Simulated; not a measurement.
**CaSn3 (AuCu3 type): other levels of theory at one geometry**

An exercise on one series of results from a longer session: the logs are not shown, and one member is left open.

Program: an electronic-structure code. Level of theory: DFT at several levels, plane waves, PAW. These are calculated values, not measurements.

1 further run of the same task is left out (it didn't finish).

## The structure to begin with

The structure is cubic, space group Pm-3m (No. 221). Conventional cell: a = 4.776 Å, b = 4.776 Å, c = 4.776 Å, α = 90.00°, β = 90.00°, γ = 90.00°. Ca (site symmetry m-3m) is surrounded by 12 Sn at 3.38 Å. Sn (site symmetry 4/mmm) has 4 Ca at 3.38 Å and 8 Sn at 3.38 Å as nearest neighbours.

Coordinates:

```
Ca Sn
1.0
     4.77557    0.00000    0.00000
     0.00000    4.77557    0.00000
     0.00000    0.00000    4.77557
Ca Sn
1 3
Direct
  0.00000 0.00000 0.00000
  0.00000 0.50000 0.50000
  0.50000 0.50000 0.00000
  0.50000 0.00000 0.50000
```

An earlier run at PBE left this cell at 27.228 Å³/atom and 0.00 GPa (8×8×8 mesh), no gap.

Levels to run: PBE+SOC; r²SCAN; PBEsol; LDA; HSE06. Hardware: 2 threads of an Arm CPU, shared host.

Set-up of the first run:

The input, input.yaml:

```yaml
crystal:
  lattice:
    - [4.7755674977, 0.0, 0.0]
    - [0.0, 4.7755674977, 0.0]
    - [0.0, 0.0, 4.7755674977]
  atoms:
    - { symbol: Ca, position: [0.0, 0.0, 0.0] }
    - { symbol: Sn, position: [0.0, 0.5, 0.5] }
    - { symbol: Sn, position: [0.5, 0.5, 0.0] }
    - { symbol: Sn, position: [0.5, 0.0, 0.5] }
basis:
  ecutwfc: 420
  ecutrho_ratio: 4
kpoints:
  mp_grid: { grid: [8, 8, 8] }
hamiltonian:
  xc: pbe
scf:
  occupations: { method: gaussian, width: 0.05 }
output:
  forces: true
  stress: true
  eigenvalues: true
  populations: true
  dos: { projected: true, de: 0.02 }
  write_density: true
  write_potential: true
  elf: true
  volumetric_format: npy
magnetization:
  noncollinear: true
  spin_orbit: true
```

On the command line:

```bash
$ dft run input.yaml --threads 2 --pin off --max-ram 2662MiB --backend cpu --events-out ev --progress --plain --runs-dir out
```

Steps of the session up to this table: PBE+SOC; r²SCAN; PBEsol; LDA; HSE06.

One table of the session follows, with a row left open; its other results are not shown here.

| level | pressure (GPa) |
| --- | --- |
| PBE | 0.0 |
| LDA | -4.1 |
| PBEsol | ? |
| PBE+SOC | 0.0 |
| r²SCAN | -1.1 |
| HSE06 | -1.2 |

**Question.** Estimate the row for PBEsol.

The run gave: pressure (GPa): -2.5. In the column «pressure (GPa)» it lies between LDA (-4.1) and HSE06 (-1.2).

The pressure runs from -4.1 GPa (LDA) to 0.0 GPa (PBE); a negative pressure means that level wants a smaller cell, a positive one a larger cell. Total energies of different levels have different zeros and can't be compared.

Limits of these values: Warnings in the runs' records: stress exchange threshold loose, filled band counts differ across k points, stress scf threshold loose.

Wall-clock times with 4 atoms in the input: LDA single point, 8.1 s; PBEsol single point, 8.1 s; r2SCAN single point, 22 s; PBE single point, 43 s; PBE single point with spin-orbit coupling, 66 s; HSE06 single point, 1.8 min. They ran on 2 threads (processor not recorded). The times give a sense of scale, and aren't a controlled comparison. The program was a development build.
